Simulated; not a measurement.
Method: DFT PBE, scalar-relativistic, plane waves, PAW. All cells share a 420 eV cutoff and Γ-centred k meshes spaced at most about 0.3 Å⁻¹ (about 0.25 or finer for metals, 2π included). No spin polarisation.

All energies are static (0 K, no zero-point motion).

Task: Order these relaxed structures of GaBiSe3 by energy, lowest first, with the energy over the lowest of them.
A.

```xyz
5
Lattice="6.4340 0.0000 0.0000 0.0000 4.0902 0.0000 -1.2434 0.0000 6.3186" Properties=species:S:1:pos:R:3 pbc="T T T"
Ga    1.7075    0.0000    2.7833
Bi    0.1025    2.0451    5.3511
Se   -0.6277    0.0000    3.3216
Se    2.7461    0.0000    0.6417
Se    2.5396    2.0451    4.0780
```

B.

```xyz
5
Lattice="1.9793 1.1428 10.3010 -1.9793 1.1428 10.3010 0.0000 -2.2855 10.3010" Properties=species:S:1:pos:R:3 pbc="T T T"
Ga    0.0000    0.0000   25.2188
Bi    0.0000    0.0000   18.6735
Se    0.0000    0.0000   13.7217
Se    0.0000    0.0000    6.3093
Se    0.0000    0.0000   30.6459
```

C.

```xyz
5
Lattice="4.1969 0.0000 0.0000 0.0000 3.8048 5.1020 0.0000 -3.8048 5.1020" Properties=species:S:1:pos:R:3 pbc="T T T"
Ga    0.0000    0.0000    9.9441
Bi    2.0984    0.0000    3.9006
Se    0.0000    1.9598    3.2845
Se    0.0000   -1.9598    3.2845
Se    2.0984    0.0000    1.0966
```

Result: A (0 meV/atom), B (73 meV/atom), C (95 meV/atom). Forms: A Pm; B R3m; C Amm2. Counting Se atoms around Bi and Ga (those within 1.25 times the shortest such distance or 1.15 times the sum of covalent radii; a plus sign parts nearer from farther groups): A has Ga 4, Bi 5; B has Ga 3+3, Bi 6; C has Ga 4, Bi 5. All come from invented guesses.

The k mesh leaves some 4 meV/atom of noise in the energy of each metallic cell. No dispersion correction is applied, so the spacing and binding between layers, chains or molecules are poorly described (Pm, R3m), and this can change margins and order among such cells. These runs have no spin–orbit coupling, which can matter for Bi. Cells relaxed within their symmetry can be saddle points. Some candidate types were left out of the draw beforehand, so a known form may be missing.
